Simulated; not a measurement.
**¹⁷O nuclear quadrupole resonance in SiO2 under strain**

Cell: a diffraction structure from the COD, relaxed with PBE at fixed cell and then changed (z compressed by 2 %, ions relaxed).

```
Si O
1.0
     4.91636    0.00000    0.00000
    -2.45818    4.25769    0.00000
     0.00000    0.00000    5.30023
Si O
3 6
Cartesian
  2.2754 0.0000 3.5335
  -1.1377 1.9705 1.7667
  1.3205 2.2872 0.0000
  1.3264 1.1837 4.1056
  3.2281 0.5568 2.3389
  2.8201 2.5172 0.5722
  0.3619 1.7405 1.1946
  -1.1318 3.0740 2.9613
  0.7699 3.7009 4.7281
```

Atom numbers follow the list; atoms alike are taken as one site, whose name carries the number of the first.

All values are calculated (DFT, PBE, plane waves and PAW, scalar-relativistic, 420 eV cutoff, Γ-centred 7×7×6 k-points, Fermi–Dirac smearing 0.02 eV), not measured.

¹⁷O: I = 5/2, Q = -25.58 mb (year-2017 value). Static lattice, zero field.

Task: The simulated lines lie at 0.922, 1.68 MHz. What are |C_Q|, η and |V_zz| at O?

Result: For I = 5/2 and η = 0 the lines are 3|C_Q|/20 and twice that; η pulls their ratio below 2. Here |C_Q| = 5.68 MHz, η = 0.28 and |V_zz| = 9.18 × 10²¹ V/m². The calculation gives V_zz positive; the lines don't show the sign. The site has 2 Si at 1.62–1.63 Å, angle 139°.

At O V_zz runs parallel to the line that joins its two neighbours (within 1°).

The relaxation (4 steps) took 15 s of wall time (53 s of CPU time) and 0.55 GiB at its peak, on 4 threads of Intel Xeon Platinum 8259CL CPU @ 2.50GHz (Skylake/Cascade Lake) (x86_64; 16 cores open to the job, memory cap 8.0 GiB, no GPU), a shared host with a load of 0.7 a core.
